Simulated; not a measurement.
CuScO2 in the 3R delafossite structure, relaxed with r2SCAN. It is trigonal, R-3m (No. 166); conventional cell a = 3.216 Å, c = 17.031 Å, 12.71 Å³ an atom. Cu is surrounded by 2 O at 1.82 Å; Sc is surrounded by 6 O at 2.12 Å; O is surrounded by 1 Cu at 1.82 Å and 3 Sc at 2.12 Å.

The axes x, y and z are those of this cell:
```
CELL_PARAMETERS angstrom
1.60793 0.92834 5.67687
-1.60793 0.92834 5.67687
0.00000 -1.85668 5.67687
ATOMIC_POSITIONS crystal
Cu 0.00000 0.00000 0.00000
Sc 0.50000 0.50000 0.50000
O 0.10696 0.10696 0.10696
O 0.89304 0.89304 0.89304
```

Unstrained: The PBE gap is direct at L: 2.226 eV. The r2SCAN gap is direct at L: 2.466 eV. HSE06 gives an indirect gap of 3.597 eV, from k = (1/6, -1/2, -1/6) to L; the least direct gap is 3.652 eV at L. Meshes: PBE 10×10×10, r2SCAN 10×10×10, HSE06 6×6×6. Strains are changes of length per length, and xy shears are angles. After each strain the atoms were relaxed again with r2SCAN in this cell and within any symmetry left, so distortions that break it or need a larger cell weren't tested; points keep the names that they have in the unstrained zone. Spin-unpolarised throughout. Whether this structure exists isn't addressed.

(1) Apply biaxial -4.93 % in x and y, z held. How far does the gap move, against the unstrained cell?

(2) Apply xy shear, engineering strain (angle) -1.54 %. How far does the gap move, against the unstrained cell?

## Answers

(1) PBE: the gap goes from 2.226 to 2.051 eV (-0.175 eV). r2SCAN: the gap goes from 2.466 to 2.296 eV (-0.170 eV). The r2SCAN energy rises by 63.5 meV an atom.

(2) PBE: the gap goes from 2.226 to 2.182 eV (-0.044 eV); it turns from direct (L) to indirect (L → L [(0, -1/2, 0)]); least and direct gap lie within 0.04 eV, so its kind isn't settled. r2SCAN: the gap goes from 2.466 to 2.420 eV (-0.046 eV); it turns from direct (L) to indirect (L → L [(0, -1/2, 0)]); least and direct gap lie within 0.04 eV, so its kind isn't settled. The r2SCAN energy rises by 0.7 meV an atom.

Coordinates of k points refer to the reciprocal vectors of the primitive cell of the runs.

Wall times with 4 atoms in the input: PBE single point (3 runs), 2.2 to 9.3 s each; r2SCAN single point (3 runs), 5.5 to 26 s each; HSE06 single point, 1.9 min. They ran on 4 threads of Arm Neoverse V1 (where recorded). Launch command of the longest: `dft run input.yaml --threads 4 --pin off --max-ram 4608MiB --backend cpu --events-out ev --progress --plain --runs-dir out`. The times give a sense of scale, and aren't a controlled comparison. Some hosts were shared, and the program was a development build.
